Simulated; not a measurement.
# ZrCu (F-43m): equation of state

Aim: energy against volume of ZrCu in PBE, for its equilibrium volume and stiffness.

Program: an electronic-structure code. These are calculated values, not measurements. Logs are shortened: lines on timing, memory, paths and dates and some standing lists are left out, and cuts for length are marked.

## 1. The crystal as given

Symmetry: F-43m, No. 216, cubic system. The conventional cell has a = 4.996 Å, b = 4.996 Å, c = 4.996 Å, α = 90.00°, β = 90.00°, γ = 90.00°. Zr (site symmetry -43m) has 4 Cu at 2.16 Å as nearest neighbours. Cu (site symmetry -43m) is surrounded by 4 Zr at 2.16 Å.

The cell was built by a generator and needn't be a form met in nature.

## 2. Equation of state, PBE

Potentials or basis: all-electron LAPW, scalar-relativistic.

This step only gathers the single runs of the series.

Results:

```
Equilibrium volume : outside the volumes run
```

Energy against volume, from the lowest point:
```tsv
volume (Å³/atom)	energy (meV/atom)
14.650	957.32
14.961	762.87
15.273	583.90
15.585	419.19
15.897	267.63
16.208	128.20
16.520	0.00
```

Run time: the PBE equation of state behind this (2 atoms in its input) took 3 min on one thread of Arm Neoverse V2. The host was shared, so the time is rough. The program was a development build.
